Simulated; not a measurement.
Theory: DFT PBE, scalar-relativistic, plane waves, PAW. All cells share a 420 eV cutoff and Γ-centred k meshes spaced at most about 0.3 Å⁻¹ (about 0.25 or finer for metals, 2π included). No spin polarisation.

Each guess is relaxed in cell and atoms at zero pressure, on a coarse mesh first where it starts far from rest and then on a converged one. The steps can't lower the symmetry of the start, but it can rise. Energies are static (0 K, no zero-point motion).

Two unrelaxed guesses for Be4ZnTe:

A.

```
CELL_PARAMETERS angstrom
2.48736 -4.08019 0.00000
2.48736 4.08019 0.00000
0.00000 0.00000 3.88899
ATOMIC_POSITIONS crystal
Be 0.16943 0.83057 0.00000
Be 0.83057 0.16943 0.00000
Be 0.00000 0.50000 0.50000
Be 0.50000 0.00000 0.50000
Zn 0.50000 0.50000 0.00000
Te 0.00000 0.00000 0.50000
```

B.

```
CELL_PARAMETERS angstrom
0.00000 3.28948 3.28948
3.28948 0.00000 3.28948
3.28948 3.28948 0.00000
ATOMIC_POSITIONS crystal
Be 0.87202 0.37599 0.37599
Be 0.37599 0.37599 0.37599
Be 0.37599 0.87202 0.37599
Be 0.37599 0.37599 0.87202
Zn 0.00000 0.00000 0.00000
Te 0.75000 0.75000 0.75000
```

**Question.** Where do they end, and which end is lower?

**Answer.** A ends lower, by 195 meV/atom. A: Cmmm at 13.2 Å³/atom → Cmmm at 14.4 Å³/atom; B: F-43m at 11.9 Å³/atom → F-43m at 12.8 Å³/atom. Counting Be or Zn atoms around Te (for each partner element, those within 1.25 times its shortest distance or 1.15 times the sum of covalent radii, where it is the nearest in units of that sum or under 1.3), the end of A has Te 12 and the end of B has Te 16. End of A. Conventional cell: a = 4.289 Å, b = 10.669 Å, c = 3.787 Å. Around Be on a site of symmetry m2m lie 6 Be at 2.15–2.18 Å, 1 Zn at 2.72 Å and 2 Te at 3.23 Å; Zn is surrounded by 2 Be at 2.72 Å and 4 Te at 2.86 Å; Te is surrounded by 4 Zn at 2.86 Å, 4 Be at 2.87 Å and 4 Be at 3.23 Å; 1 more site not described. End of B. Conventional cell: a = 6.752 Å. Around Be lie 6 Be at 2.32–2.46 Å, 3 Zn at 2.79 Å and 3 Te at 2.81 Å; Zn has 12 Be at 2.79 Å and 4 Te at 2.92 Å; Te is surrounded by 12 Be at 2.81 Å and 4 Zn at 2.92 Å.

Ends held by symmetry can be saddle points. Neither end is the lowest form computed: that has space group Cm (No. 8) and lies 212 meV/atom below the better end. Even the lowest of the cells shown lies +0.34 eV/atom against the elements. These runs have no spin–orbit coupling, which can matter for Te. Some types were kept out of the candidates beforehand, so the set may lack a known form.
